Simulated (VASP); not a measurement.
# Os (Fm-3m) in VASP: further runs

One crystal, Os, is run at these levels: PBE+U, LDA; tasks: single point, elastic constants.

Everything below comes from runs of VASP 6.6.1. Logs are shortened: lines on timing, memory, paths and dates and some standing lists are left out, and cuts for length are marked.

## (1) Starting point

Symmetry: Fm-3m, No. 225, cubic system. The conventional cell has a = 3.890 Å, b = 3.890 Å, c = 3.890 Å, α = 90.00°, β = 90.00°, γ = 90.00°. Os (site symmetry m-3m) is surrounded by 12 Os at 2.75 Å.

This isn't the form of Os at room conditions, which is hcp.

## (2) Single point, PBE+U, non-collinear spin, zero start, spin-orbit coupling

Contents of INCAR:

```
  ALGO = Normal
  EDIFF = 1E-6
  ENCUT = 520
  GGA = PE
  GGA_COMPAT = F
  ISIF = 2
  ISMEAR = -1
  LASPH = T
  LCHARG = T
  LDAU = T
  LDAUJ = 0
  LDAUL = 2
  LDAUPRINT = 1
  LDAUTYPE = 2
  LDAUU = 3.5
  LMAXMIX = 4
  LORBIT = 11
  LORBMOM = T
  LREAL = F
  LSORBIT = T
  LVHAR = T
  LWAVE = F
  MAGMOM = 0 0 0
  NBANDS = 19
  NELM = 150
  PREC = Accurate
  SIGMA = 0.01
```

Contents of KPOINTS:

```
k-points
0
Gamma
  9 9 9
```

Contents of POSCAR:

```
Os
1.0
    0.0000000000      1.9450000000      1.9450000000
    1.9450000000      0.0000000000      1.9450000000
    1.9450000000      1.9450000000      0.0000000000
Os
1
Direct
    0.0000000000      0.0000000000      0.0000000000
```

Potentials or basis: VASP PAW PBE potentials, release 64 (Os).

Command:

```sh
cat potpaw_PBE.64/Os/POTCAR > POTCAR
mpirun -np 1 vasp_ncl > vasp.out
```

OUTCAR:

```text
EDIFF = 1E-6
   ENCUT = 520
   GGA = PE
   ISIF = 2
   ISMEAR = -1
   LASPH = T
   LORBIT = 11
   LREAL = F
   LSORBIT = T
   NELM = 150
   PREC = Accurate

 ion  position               nearest neighbor table
   1  0.000  0.000  0.000-

  LATTYP: Found a face centered cubic cell.
 ALAT       =     3.8900000000

  Lattice vectors:

 A1 = (   0.0000000000,   1.9450000000,   1.9450000000)
 A2 = (   1.9450000000,   0.0000000000,   1.9450000000)
 A3 = (   1.9450000000,   1.9450000000,   0.0000000000)

Analysis of symmetry for initial positions (statically):
=====================================================================
 Subroutine PRICEL returns:
 Original cell was already a primitive cell.

 Routine SETGRP: Setting up the symmetry group for a
 face centered cubic supercell.

 Subroutine GETGRP returns: Found 48 space group operations
 (whereof 48 operations were pure point group operations)
 out of a pool of 48 trial point group operations.

The static configuration has the point symmetry O_h .

Analysis of symmetry for dynamics (positions and initial velocities):
=====================================================================
 Subroutine PRICEL returns:
 Original cell was already a primitive cell.

 Routine SETGRP: Setting up the symmetry group for a
 face centered cubic supercell.

 Subroutine GETGRP returns: Found 48 space group operations
 (whereof 48 operations were pure point group operations)
 out of a pool of 48 trial point group operations.

The dynamic configuration has the point symmetry O_h .

Analysis of structural, dynamic, and magnetic symmetry:
=====================================================================
 Subroutine PRICEL returns:
 Original cell was already a primitive cell.

 Routine SETGRP: Setting up the symmetry group for a
 face centered cubic supercell.

 Subroutine GETGRP returns: Found 48 space group operations
 (whereof 48 operations were pure point group operations)
 out of a pool of 48 trial point group operations.

The overall configuration has the point symmetry O_h .

 Subroutine INISYM returns: Found 48 space group operations
 (whereof 48 operations are pure point group operations),
 and found     1 'primitive' translations

----------------------------------------------------------------------------------------

                                     Primitive cell

  volume of cell :      14.7160

  direct lattice vectors                    reciprocal lattice vectors
     0.000000000  1.945000000  1.945000000    -0.257069409  0.257069409  0.257069409
     1.945000000  0.000000000  1.945000000     0.257069409 -0.257069409  0.257069409
     1.945000000  1.945000000  0.000000000     0.257069409  0.257069409 -0.257069409

  length of vectors
     2.750645379  2.750645379  2.750645379     0.445257277  0.445257277  0.445257277

  position of ions in fractional coordinates (direct lattice)
     0.000000000  0.000000000  0.000000000

  ion indices of the primitive-cell ions
   primitive index   ion index
                 1           1

----------------------------------------------------------------------------------------

 KPOINTS: k-points

Automatic generation of k-mesh.
 Grid dimensions read from file:
 generate k-points for:    9    9    9

 Generating k-lattice:

[... 137 lines left out ...]
  0.5875 -0.0000 -0.0000 -0.0000  0.0000      0.0000 -0.0000 -0.0000 -0.0000 -0.0623
 -0.0000  0.5875  0.0000  0.0000  0.0000      0.0000  0.0000 -0.0000 -0.0289 -0.0000
 -0.0000  0.0000  0.6802  0.0000 -0.0000      0.0000  0.0000 -0.0000  0.0000  0.0000
 -0.0000  0.0000  0.0000  0.5875  0.0000      0.0000  0.0289 -0.0000  0.0000  0.0000
  0.0000  0.0000 -0.0000  0.0000  0.6802      0.0623  0.0000 -0.0000 -0.0000 -0.0000

 occupancies and eigenvectors

  o =  0.5297  v = -0.0000  0.5772  0.0000 -0.0146 -0.0000 -0.5772 -0.0000  0.0000 -0.0000  0.0000      0.0000 -0.0146 -0.0000 -0.5772  0.0000  0.0146 -0.0000  0.0000 -0.0000  0.0000
  o =  0.5297  v =  0.5774  0.0000  0.0000  0.0000 -0.0000 -0.0000  0.5774 -0.0000 -0.0000 -0.0000      0.0000  0.0000  0.0000 -0.0000  0.0000  0.0000  0.0000  0.0000  0.5774  0.0000
  o =  0.5656  v = -0.0422 -0.2327  0.0016 -0.5105 -0.0000  0.0874 -0.1668 -0.4451 -0.0017  0.0621      0.0000  0.4344 -0.1771 -0.3201  0.0344 -0.0761 -0.0017 -0.2604  0.2090  0.0713
  o =  0.5656  v =  0.1267 -0.0957 -0.0014 -0.1720  0.0000  0.0032  0.4815 -0.1570  0.0015  0.0087      0.0000  0.1613  0.5134 -0.0989 -0.1034 -0.0107  0.0015 -0.0917 -0.6083  0.0026
  o =  0.5656  v =  0.6660 -0.0051  0.0003  0.0032  0.0000 -0.0092 -0.4492 -0.0002 -0.0003 -0.0055      0.0000  0.0035 -0.1095  0.0040 -0.5435  0.0067 -0.0003 -0.0005 -0.2168 -0.0075
  o =  0.5656  v =  0.0169  0.3382  0.0015 -0.1106  0.0000  0.5553  0.0148  0.0719 -0.0016  0.3050      0.0000 -0.2632  0.0220 -0.2170 -0.0138 -0.3738 -0.0016  0.0571 -0.0318  0.4531
  o =  0.7310  v = -0.4484  0.0062 -0.0016  0.0015  0.0000  0.0055  0.1706 -0.0020 -0.0008  0.0021      0.0000 -0.0004  0.1138  0.0007 -0.8243  0.0011 -0.0008 -0.0073  0.2778 -0.0102
  o =  0.7310  v = -0.0055 -0.1466 -0.0151 -0.1010  0.0000 -0.4047  0.0067  0.0105 -0.0071 -0.3532      0.0000 -0.0911 -0.0083  0.2580 -0.0102 -0.1921 -0.0071 -0.1182 -0.0012  0.7439
  o =  0.7310  v =  0.0201  0.0624 -0.0617  0.3374 -0.0000  0.0289 -0.1249 -0.7770 -0.0291 -0.1053      0.0000 -0.3947  0.2437  0.0335  0.0369 -0.0573 -0.0291 -0.1018  0.1048 -0.0532
  o =  0.7310  v =  0.0587  0.0121  0.0074 -0.1135 -0.0000 -0.0058 -0.3991  0.2517  0.0035  0.0186      0.0000  0.1236  0.7849  0.0179  0.1079  0.0101  0.0035 -0.0319  0.3404  0.0106

 number of electron       8.0000000 magnetization       0.0000000      0.0000000      0.0000000

 Free energy of the ion-electron system (eV)
  ---------------------------------------------------
  ext. energy  EPLUGINS =         0.00000000
  ---------------------------------------------------
  free energy    TOTEN  =        -7.36130193 eV

  energy without entropy =       -7.36100428  energy(sigma->0) =       -7.36115311

 E-fermi :   8.4444     XC(G=0): -13.7464

 val. band max:        8.3169811708   @ k =  -0.3333   0.4444   0.1111
 cond. band min:       8.4605004766   @ k =  -0.4444   0.3333   0.0000
 fundamental gap:      0.1435193059
 Fermi energy:         8.4443911130

 k-point     1 :       0.0000    0.0000    0.0000
  band No.  band energies     occupation
      1      -1.7893      1.00000
      2      -1.7893      1.00000
      3       5.0619      1.00000
      4       5.0619      1.00000
      5       5.0619      1.00000
      6       5.0619      1.00000
[... 505 lines left out ...]
      6       9.7784      0.00000
[... 11 lines left out ...]
     18      21.8245      0.00000
     19      29.8703      0.00000

 [... further k-points ...]

------------------------ aborting loop because EDIFF is reached ----------------------------------------

  FORCE on cell =-STRESS in cart. coord.  units (eV):
  Direction    XX          YY          ZZ          XY          YZ          ZX
  --------------------------------------------------------------------------------------
  -------------------------------------------------------------------------------------
  Total       -1.3428536     -1.3428536     -1.3428536     -0.0000000     -0.0000000      0.0000000
  in kB     -146.2010353   -146.2010353   -146.2010353     -0.0000000     -0.0000000      0.0000000
  external PRESSURE =    -146.2010353 kB  Pullay stress =       0.0000000 kB

 VOLUME and BASIS-vectors are now :
 -----------------------------------------------------------------------------
  energy-cutoff  :      520.00
  volume of cell :       14.72
      direct lattice vectors                 reciprocal lattice vectors
     0.000000000  1.945000000  1.945000000    -0.257069409  0.257069409  0.257069409
     1.945000000  0.000000000  1.945000000     0.257069409 -0.257069409  0.257069409
     1.945000000  1.945000000  0.000000000     0.257069409  0.257069409 -0.257069409

 POSITION                                       TOTAL-FORCE (eV/Angst)
 -----------------------------------------------------------------------------------
      0.00000      0.00000      0.00000         0.000000      0.000000      0.000000
 -----------------------------------------------------------------------------------
    total drift:                                0.000000     -0.000000     -0.000000

  FREE ENERGIE OF THE ION-ELECTRON SYSTEM (eV)
  ---------------------------------------------------
  free  energy   TOTEN  =        -7.3613019296 eV

  energy  without entropy=       -7.3610042829  energy(sigma->0) =       -7.36115311

 orbital moment (x)

 # of ion     p       d       tot
 ----------------------------------------
  1         0.000   0.000   0.000
 ----------------------------------------
            0.000   0.000   0.000

 orbital moment (y)

 # of ion     p       d       tot
 ----------------------------------------
  1         0.000  -0.000  -0.000
 ----------------------------------------
            0.000  -0.000  -0.000

 orbital moment (z)

 # of ion     p       d       tot
 ----------------------------------------
  1         0.000   0.000   0.000
 ----------------------------------------
            0.000   0.000   0.000

 Spin-Orbit-Coupling matrix elements

 Ion:    1  E_soc:     -0.7578130
 l=   1
     0.0000000    -0.0425525    -0.0425525
    -0.0425525     0.0000000    -0.0425525
    -0.0425525    -0.0425525     0.0000000
 l=   2
     0.0000000    -0.0155026     0.0000000    -0.0155026    -0.0682471
    -0.0155026     0.0000000    -0.0511853    -0.0155026    -0.0170618
     0.0000000    -0.0511853     0.0000000    -0.0511853     0.0000000
    -0.0155026    -0.0155026    -0.0511853     0.0000000    -0.0170618
    -0.0682471    -0.0170618     0.0000000    -0.0170618     0.0000000
 l=   3
     0.0000000     0.0000000     0.0000000     0.0000000     0.0000000     0.0000000     0.0000000
     0.0000000     0.0000000     0.0000000     0.0000000     0.0000000     0.0000000     0.0000000
     0.0000000     0.0000000     0.0000000     0.0000000     0.0000000     0.0000000     0.0000000
     0.0000000     0.0000000     0.0000000     0.0000000     0.0000000     0.0000000     0.0000000
     0.0000000     0.0000000     0.0000000     0.0000000     0.0000000     0.0000000     0.0000000
     0.0000000     0.0000000     0.0000000     0.0000000     0.0000000     0.0000000     0.0000000
     0.0000000     0.0000000     0.0000000     0.0000000     0.0000000     0.0000000     0.0000000

 total charge

# of ion       s       p       d       tot
------------------------------------------
    1        0.633   0.696   6.170   7.500

 magnetization (x)

# of ion       s       p       d       tot
------------------------------------------
    1        0.000   0.000  -0.000  -0.000

 magnetization (y)

# of ion       s       p       d       tot
------------------------------------------
    1        0.000   0.000  -0.000  -0.000

 magnetization (z)

# of ion       s       p       d       tot
------------------------------------------
    1       -0.000   0.000   0.000   0.000
```

It took 17 s on 1 thread of Intel Xeon Platinum 8488C (Sapphire Rapids), shared host; peak memory 0.16 GiB.

Results:

```yaml
Free_energy: -7.3613 eV
Pressure: -14.6 GPa
Net_moment: 0.00 μB per cell
Valence_electrons_inside_the_program's_atomic_spheres: Os 7.50
```

Moments on the atoms (μB; x, y, z):
```
Os  0.00 0.00 0.00
```

Caveat: the U is typed as a test and isn't derived for this compound. The state reached can hang on the start; a lower one may exist.

## (3) Elastic constants, LDA, collinear spin, zero start

Contents of INCAR:

```
SYSTEM = Os
PREC = Accurate ; ENCUT = 600
EDIFF = 1E-8 ; ISMEAR = 1
SIGMA = 0.05 ; LREAL = .False.
LASPH = .True. ; NELM = 150
ALGO = Normal ; ISIF = 3
LWAVE = .False. ; LCHARG = .True.
ISPIN = 2 ; MAGMOM = 0
LORBIT = 11 ; NUPDOWN = 0.0
LMAXMIX = 4 ; GGA = CA
IBRION = 6 ; NFREE = 2
POTIM = 0.015 ; NSW = 1
```

Contents of KPOINTS:

```
Automatic mesh
0
Gamma
  9 9 9
  0 0 0
```

POSCAR is that of step 2.

Potentials or basis: VASP PAW LDA potentials, release 64 (Os).

Command:

```sh
cat potpaw_LDA.64/Os/POTCAR > POTCAR
mpirun -np 1 vasp_std > vasp.out
```

Wall time 2.5 min (1 thread of Intel Xeon Platinum 8488C (Sapphire Rapids), shared host); peak memory 0.21 GiB.

Results (log left out):

```yaml
Net_moment: 0.00 μB per cell
Valence_electrons_inside_the_program's_atomic_spheres: Os 7.47
Elastic_constants_C11_C12_C44: 587, 187, 307 GPa
Voigt_bulk_modulus: 320 GPa
```

Elastic tensor in Voigt notation (GPa, in the Cartesian axes of the cell as first typed):
```
587 187 187   0   0   0
187 587 187   0   0   0
187 187 587   0   0   0
  0   0   0 307   0   0
  0   0   0   0 307   0
  0   0   0   0   0 307
```

Clamped-ion elastic tensor (GPa):
```
587 187 187   0   0   0
187 587 187   0   0   0
187 187 587   0   0   0
  0   0   0 307   0   0
  0   0   0   0 307   0
  0   0   0   0   0 307
```

On the elastic constants: the cell is under a tension of 25.2 GPa (a pressure of −25.2 GPa), the mean of the first three numbers on OUTCAR's first "in kB" line. That line isn't among those quoted here. With IBRION = 6, VASP's tables follow a convention in which the nine constants of the upper-left block (C11, C12, …, C33) lack the cell's pressure, while stability, moduli and sound speeds follow from the slopes of stress against strain, which include it. So 25.2 GPa was taken from those nine, and the others, such as C44, are unchanged. That makes C11 587 GPa in place of 612, and the Voigt bulk modulus 320 GPa in place of 345.

Caveat: the cell is under stress, which shifts elastic constants; the total moment is fixed, so each spin has its own Fermi level. The run has no spin-orbit coupling, so splittings on Os are missing.
